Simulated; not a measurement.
Two states of CaCrF6

```yaml
crystal:
  lattice:
    - [2.48225, 4.56268, -0.09136]
    - [-2.66317, 4.66713, -0.04652]
    - [0.02066, -3.14698, 4.78241]
  atoms:
    - { symbol: Cr, position: [0.00017, 0.02839, 0.05424] }
    - { symbol: Ca, position: [0.46266, 0.55597, 0.51545] }
    - { symbol: F, position: [0.20165, 0.64270, 0.77194] }
    - { symbol: F, position: [0.97672, 0.20544, 0.81168] }
    - { symbol: F, position: [0.60237, 0.92551, 0.73511] }
    - { symbol: F, position: [0.80287, 0.38576, 0.25731] }
    - { symbol: F, position: [0.06878, 0.79242, 0.26124] }
    - { symbol: F, position: [0.42357, 0.06989, 0.25304] }
```

Method: r2SCAN, with U_eff = 5.15 eV on Cr d (all-electron-ortho-atomic projectors); PAW, plane waves to 500 eV, 4×4×4 (shifted by 0, 0.5, 0.5 steps) mesh, fermi-dirac occupations (width 0.1 eV), atoms fixed.

State A: Cr1 up (collinear spin). State B: no moments (no spin polarisation).

Task: Which state is lower, and how do they differ?

Result: State A is lower by 266.5 meV an atom at zero smearing.

```json
{"state": "A", "free energy (meV/atom)": "0.0", "largest moment in a small sphere (μB)": "1.80", "net moment (μB/cell)": "2.00", "gap on mesh (eV)": "1.17", "pressure (GPa)": "-5.9", "largest force (eV/Å)": "4.82"}
{"state": "B", "free energy (meV/atom)": "266.7", "largest moment in a small sphere (μB)": "0.00", "net moment (μB/cell)": "0.00", "gap on mesh (eV)": "1.95", "pressure (GPa)": "-6.9", "largest force (eV/Å)": "4.42"}
```

Origin: a strained cell with displaced atoms, so it need not be a known compound. Caveats: an odd or shifted mesh can miss the band edges, so this level's true gap may be smaller; atoms or cell far from equilibrium.

Run times: of two timed runs behind this (inputs of 8 atoms), the shorter took 80 s of wall time and the longer 2.5 min, on one thread (processor not recorded). The program was a development build.
